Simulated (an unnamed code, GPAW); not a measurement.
## A script for ZnSiP₂ (GLLB-SC)

These are simulated results from GPAW 26.7.0, not measurements. The cell was built from a prototype and was relaxed with r2SCAN in plane waves (unnamed code). It may be hypothetical. All runs are without spin polarisation.

Space group I-42d (No. 122), tetragonal; conventional cell a = 5.377 Å, c = 10.468 Å, 18.92 Å³ an atom. Around Zn lie 4 P at 2.36 Å; around P lie 2 Si at 2.26 Å and 2 Zn at 2.36 Å; around Si lie 4 P at 2.26 Å.

GLLB-SC is a model potential. Its fundamental gap is the Kohn-Sham gap plus a derivative discontinuity, which the script evaluates at the band edges among the listed k points. Its total energy isn't variational and serves nothing here.

run.py reads:

```python
import json
from ase import Atoms
from gpaw import GPAW, PW, FermiDirac

atoms = Atoms(['Zn', 'P', 'Zn', 'P', 'Si', 'P', 'Si', 'P'],
              cell=[[-2.68849581, 2.68849581, 5.2338441], [2.68849581, -2.68849581, 5.2338441], [2.68849581, 2.68849581, -5.2338441]],
              scaled_positions=[[0.0, 0.0, 0.0], [0.375, 0.3918256, 0.5168256], [0.75, 0.25, 0.5], [0.1418256, 0.625, 0.0168256], [0.5, 0.5, 0.0], [0.875, 0.8581744, 0.4831744], [0.25, 0.75, 0.5], [0.6081744, 0.125, -0.0168256]],
              pbc=True)
calc = GPAW(mode=PW(400), xc='GLLBSC', kpts={'size': (4, 4, 4), 'gamma': True},
            occupations=FermiDirac(0.02), maxiter=100, legacy_gpaw=True, txt='gpaw.txt')
atoms.calc = calc
res = {'energy': atoms.get_potential_energy(force_consistent=True)}
res['electrons'] = calc.get_number_of_electrons()
res['k'] = calc.get_ibz_k_points().tolist()
res['levels'] = [calc.get_eigenvalues(kpt=i).tolist() for i in range(len(res['k']))]
points = [[0.0, 0.0, 0.0], [0.0, 0.0, 0.5], [0.25, 0.25, 0.25], [0.0, 0.5, 0.0], [0.5, 0.5, -0.5], [0.315966, 0.684034, -0.315966], [-0.315966, 0.315966, 0.315966], [-0.131931, 0.131931, 0.5], [0.5, 0.5, -0.131931]]
bands = calc.fixed_density(kpts=points, symmetry='off', nbands=round(res['electrons']) // 2 + 6, convergence={'bands': -2}, txt='bands.txt')
res['points'] = [bands.get_eigenvalues(kpt=i).tolist() for i in range(len(points))]
homo, lumo = bands.get_homo_lumo()
potential = calc.hamiltonian.xc.response.calculate_discontinuity_potential(homo, lumo)
res['discontinuity'] = bands.hamiltonian.xc.response.calculate_discontinuity(potential)
json.dump(res, open('results.json', 'w'))
print('free energy (eV):', round(res['energy'], 5))
```

Command: `python run.py`.

The log gpaw.txt, trimmed of paths, versions and times, then the last line on the terminal. An iter line gives the energy in eV and the logarithms of the changes of orbitals (plane waves alone) and density (c: converged):

```
___ ___ ___ _ _ _
 |   |   |_  | | | |

 | | | | | . | | | |

 |__ |  _|___|_____|  26.7.0
 |___|_|

Input parameters:
  kpts: {gamma: True,
         size: (4, 4, 4)}
  maxiter: 100
  mode: {ecut: 400.0,
         name: pw}
  occupations: {fixmagmom: False,
                name: fermi-dirac,
                width: 0.02}
  xc: GLLBSC

System changes: positions, numbers, cell, pbc, initial_charges, initial_magmoms

Initialize ...

species:
  Zn:
    name:    Zinc
    Z:       30.0
    valence: 12
    core:    18
    charge:  0.0  # [|e|]
    compensation charges:
      type: gauss
      rc: 0.37  # [Å]
      lmax: 2
    cutoffs:
      filter: 2.14  # [Å]
      core: 2.23  # [Å]
    projectors
    | kind |    occ | energy [eV] | rcut [Å] |

    |------|--------|-------------|----------|

    |   4s |  2.000 |      -8.797 |    1.286 |

    |   4p |  0.000 |      -3.452 |    1.270 |

    |   3d | 10.000 |     -13.837 |    1.180 |

    |    s |        |      18.415 |    1.286 |

    |    p |        |      23.759 |    1.270 |

    |    d |        |      13.374 |    1.180 |

    Using partial waves for Zn as LCAO basis

  P:
    name:    Phosphorus
    Z:       15.0
    valence: 5
    core:    10
    charge:  0.0  # [|e|]
    compensation charges:
      type: gauss
      rc: 0.30  # [Å]
      lmax: 2
    cutoffs:
      filter: 1.69  # [Å]
      core: 1.81  # [Å]
    projectors
    | kind |    occ | energy [eV] | rcut [Å] |

    |------|--------|-------------|----------|

    |   3s |  2.000 |     -16.108 |    0.953 |

    |   3p |  3.000 |      -7.835 |    0.953 |

    |    s |        |      11.103 |    0.953 |

    |    p |        |      19.376 |    0.953 |

    |    d |        |       0.000 |    0.953 |

    Using partial waves for P as LCAO basis

  Si:
    name:    Silicon
    Z:       14.0
    valence: 4
    core:    10
    charge:  0.0  # [|e|]
    compensation charges:
      type: gauss
      rc: 0.33  # [Å]
      lmax: 2
    cutoffs:
      filter: 1.86  # [Å]
      core: 2.06  # [Å]
    projectors
    | kind |    occ | energy [eV] | rcut [Å] |

    |------|--------|-------------|----------|

    |   3s |  2.000 |     -12.033 |    1.058 |

    |   3p |  2.000 |      -5.571 |    1.058 |

    |    s |        |      15.179 |    1.058 |

    |    p |        |      21.640 |    1.058 |

    |    d |        |       0.000 |    1.058 |

    Using partial waves for Si as LCAO basis

Reference energy: -150532.438071  # eV

Spin-paired calculation

Convergence criteria:
 Maximum [total energy] change in last 3 cyles: 0.0005 eV / valence electron
 Maximum integral of absolute [dens]ity change: 0.0001 electrons / valence electron
 Maximum integral of absolute [eigenst]ate change: 4e-08 eV^2 / valence electron
 Maximum number of scf [iter]ations: 100
 (Square brackets indicate name in SCF output, whereas a 'c' in
 the SCF output indicates the quantity has converged.)

Symmetries present (total): 4

  ( 1  0  0)  ( 0  1  0)  ( 0  0  1)  (-1 -1 -1)
  ( 0  1  0)  ( 1  0  0)  (-1 -1 -1)  ( 0  0  1)
  ( 0  0  1)  (-1 -1 -1)  ( 0  1  0)  ( 1  0  0)

64 k-points: 4 x 4 x 4 Monkhorst-Pack grid + [1/8,1/8,1/8]
14 k-points in the irreducible part of the Brillouin zone
       k-points in crystal coordinates                weights
   0:     0.00000000    0.00000000    0.00000000          1/64
   1:     0.25000000   -0.25000000    0.00000000          4/64
   2:     0.25000000   -0.25000000    0.25000000          4/64
   3:     0.25000000    0.00000000    0.00000000          8/64
   4:     0.25000000    0.25000000   -0.25000000          2/64
   5:     0.25000000    0.25000000    0.25000000          2/64
   6:     0.50000000    0.00000000    0.25000000          8/64
   7:     0.50000000    0.00000000    0.50000000          4/64
   8:     0.50000000    0.25000000    0.00000000          8/64
   9:     0.50000000    0.25000000    0.25000000          8/64
          ...
  13:     0.50000000    0.50000000    0.50000000          1/64

Wave functions: Plane wave expansion
  Cutoff energy: 400.000 eV
  Number of coefficients (min, max): 2728, 2773
  Pulay-stress correction: 0.000000 eV/Ang^3 (de/decut=0.000000)
  Using FFTW library
  ScaLapack parameters: grid=1x1, blocksize=None
  Wavefunction extrapolation:
    Improved wavefunction reuse through dual PAW basis

Occupation numbers: Fermi-Dirac:
  width: 0.0200  # eV

Eigensolver
   Davidson(niter=2)

Densities:
  Coarse grid: 30*30*30 grid
  Fine grid: 60*60*60 grid
  Total Charge: 0.000000

Density mixing:
  Method: separate
  Backend: msr1
  Linear mixing parameter: 0.05
  old densities: 10
  Width of damping distribution: 1.1
  Damping of long wavelength oscillations: 20

Hamiltonian:
  XC and Coulomb potentials evaluated on a 60*60*60 grid
  Using the GLLBSC Exchange-Correlation functional
  External potential:
    NoExternalPotential

XC parameters: GLLBSC functional being used consists of
  -----------------------------------------------------------------------
  | Weight | Module     | Description                                   |

  -----------------------------------------------------------------------
  |  1.000 | SCREENING  | GGA_X_PBE_SOL with 2 nearest neighbor stencil |

  |  1.000 | RESPONSE   | eps=0.0500 eV                                 |

  |  1.000 | XC         | GGA_C_PBE_SOL with 2 nearest neighbor stencil |

  -----------------------------------------------------------------------

Total number of cores used: 1

Number of atoms: 8
Number of atomic orbitals: 42
Number of bands in calculation: 36
Number of valence electrons: 52
Bands to converge: occupied

... initialized

Initializing position-dependent things.

Density initialized from atomic densities
Creating initial wave functions:
  36 bands from LCAO basis set
Positions:
   0 Zn     0.000000    0.000000    0.000000    ( 0.0000,  0.0000,  0.0000)
   1 P      1.434719    1.344248    1.308461    ( 0.0000,  0.0000,  0.0000)
   2 Zn    -0.000000    2.688496    2.616922    ( 0.0000,  0.0000,  0.0000)
   3 P      1.344248   -1.253777    3.925383    ( 0.0000,  0.0000,  0.0000)
   4 Si     0.000000    0.000000    5.233844    ( 0.0000,  0.0000,  0.0000)
   5 P      1.253777    1.344248    6.542305    ( 0.0000,  0.0000,  0.0000)
   6 Si     2.688496    0.000000    2.616922    ( 0.0000,  0.0000,  0.0000)
   7 P     -1.344248    1.253777    3.925383    ( 0.0000,  0.0000,  0.0000)

Unit cell:
           periodic     x           y           z      points  spacing
  1. axis:    yes   -2.688496    2.688496    5.233844    30     0.1594
  2. axis:    yes    2.688496   -2.688496    5.233844    30     0.1594
  3. axis:    yes    2.688496    2.688496   -5.233844    30     0.1267

  Lengths:   6.469091   6.469091   6.469091
  Angles:  130.886927 130.886927  71.992790

Effective grid spacing dv^(1/3) = 0.1776

iter:   1   -40.285476
iter:   2   -42.181538   -0.98  -1.06
iter:   3   -40.345759   -1.84  -0.99
iter:   4   -39.819560   -1.58  -1.31
iter:   5   -39.621782   -2.49  -1.36
iter:   6   -39.627504   -3.00  -1.41
iter:   7   -39.606483c  -3.40  -1.46
iter:   8   -39.710176   -2.40  -1.55
iter:   9   -39.711919   -3.83  -2.43
iter:  10   -39.801245   -3.34  -2.30
iter:  11   -39.797707   -3.88  -2.48
iter:  12   -39.792822c  -5.39  -3.35
iter:  13   -39.791513c  -6.53  -3.69
iter:  14   -39.790806c  -6.91  -3.86
iter:  15   -39.791636c  -6.97  -3.85
iter:  16   -39.791598c  -8.03c -4.37c

Converged after 16 iterations.

Energy contributions relative to reference atoms: (reference = -150532.438071)

Kinetic:       +129.378627
Potential:     -115.050115
External:        +0.000000
XC:             -54.422149
Entropy (-ST):   -0.000000
Local:           +0.302039
SIC:             +0.000000
--------------------------
Free energy:    -39.791598
Extrapolated:   -39.791598

GLLBSC response reference energy: 4.44658 eV (from HOMO)

Showing only first 2 kpts
 Kpt  Band  Eigenvalues  Occupancy
  0    24      4.33984    2.00000
  0    25      4.44645    2.00000
  0    26      5.99857    0.00000
  0    27      6.47125    0.00000

  1    24      3.32137    2.00000
  1    25      4.15498    2.00000
  1    26      6.68888    0.00000
  1    27      7.68506    0.00000

Fermi level: 5.33011

Gap: 1.552 eV
Transition (v -> c):
  (s=0, k=0, n=25, [0.00, 0.00, 0.00]) -> (s=0, k=0, n=26, [0.00, 0.00, 0.00])
No difference between direct/indirect transitions

free energy (eV): -39.7916
```

The gap in the log is over the mesh alone; results.json adds the listed points. GLLB-SC gives a gap of 2.25 eV (1.552 eV Kohn-Sham over the listed points plus 0.695 eV discontinuity). On the same cell, plane-wave PBE (unnamed code, 6×6×6 k points and the special points) gives a gap of 1.31 eV and r2SCAN a gap of 1.56 eV; on shared hosts these took about 16 and 34 core-seconds on the 8-atom cell. Semilocal gaps usually lie below measured ones.
